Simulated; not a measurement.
Levels of theory for BAs (honeycomb monolayer)

All numbers come from an electronic-structure code. No magnetic order and no zero-point or thermal motion; the cell was built from a prototype and may be hypothetical.

Structure: a free-standing honeycomb monolayer of BAs, at its r2SCAN minimum. In-plane lattice: a = 3.366 Å, b = 3.366 Å, γ = 120.0°; thickness between the outer nuclei 0.00 Å. B is surrounded by 3 As at 1.94 Å; As is surrounded by 3 B at 1.94 Å.

Relaxed lattice by functional, symmetry kept:
```
functional   k mesh  a (Å)  thickness (Å)
       PBE  12×12×1  3.383           0.00
    r2SCAN  12×12×1  3.366           0.00
    PBEsol  12×12×1  3.362           0.00
       LDA  12×12×1  3.337           0.00
     HSE06    6×6×1  3.363           0.00
```

Band edges at fixed r2SCAN geometry:
```
       level       k mesh  gap (eV)    kind  edges  least direct gap (eV)
         LDA      12×12×1      0.74  direct      K                   0.74
         PBE      12×12×1      0.75  direct      K                   0.75
     PBE+SOC      12×12×1      0.75  direct      K                   0.75
      r2SCAN      12×12×1      0.98  direct      K                   0.98
       HSE06        6×6×1      1.15  direct      K                   1.15
   HSE06+SOC        6×6×1      1.15  direct      K                   1.15
        PBE0        6×6×1      1.74  direct      K                   1.74
     LC-ωPBE  6×6×1 alone      4.91  direct      K                   4.91
Hartree-Fock        6×6×1      5.95  direct      K                   5.95
```
PBE, PBE+SOC, HSE06+SOC: smearing of 0.02 eV; the others have fixed occupations.
Wave cutoffs: 420 eV, 500 eV (r2SCAN).
A mesh marked alone had no extra points solved.

HSE06 gives a direct gap of 1.15 eV at K. Spin-orbit coupling changes the PBE gap by 0.00 eV, to 0.75 eV. Spin-orbit coupling changes the HSE06 gap by 0.00 eV, to 1.15 eV.

r2SCAN covers 57 % of the step from PBE to HSE06. Spin-orbit coupling moves the least or the direct gap by up to 0.01 eV, so it can be left out where a tenth of an eV counts. All these functionals give a gap of the same kind, direct.

Only the levels marked +SOC include spin-orbit coupling.

The meshes of the hybrids are coarse, so their gaps aren't converged to the digits shown.

Run times: 14 timed runs behind this (inputs of 2 atoms) took 3.3 to 85 s of wall time each (median 15 s), on 2 threads of AMD EPYC 7R13 (Zen 3), plus one NVIDIA H100 GPU for 11 of the runs. Among them: LDA relaxation, 3.3 s on one NVIDIA H100 GPU, with 2 threads; PBEsol relaxation, 3.7 s on one NVIDIA H100 GPU, with 2 threads; r2SCAN single point, 6.4 s on 2 threads; PBE0 single point, 19 s on one NVIDIA H100 GPU, with 2 threads; PBE relaxation, 19 s on one NVIDIA H100 GPU, with 2 threads; HSE06 relaxation, 85 s on one NVIDIA H100 GPU, with 2 threads. This isn't a like-for-like benchmark. The hosts were shared, and the program was a development build.
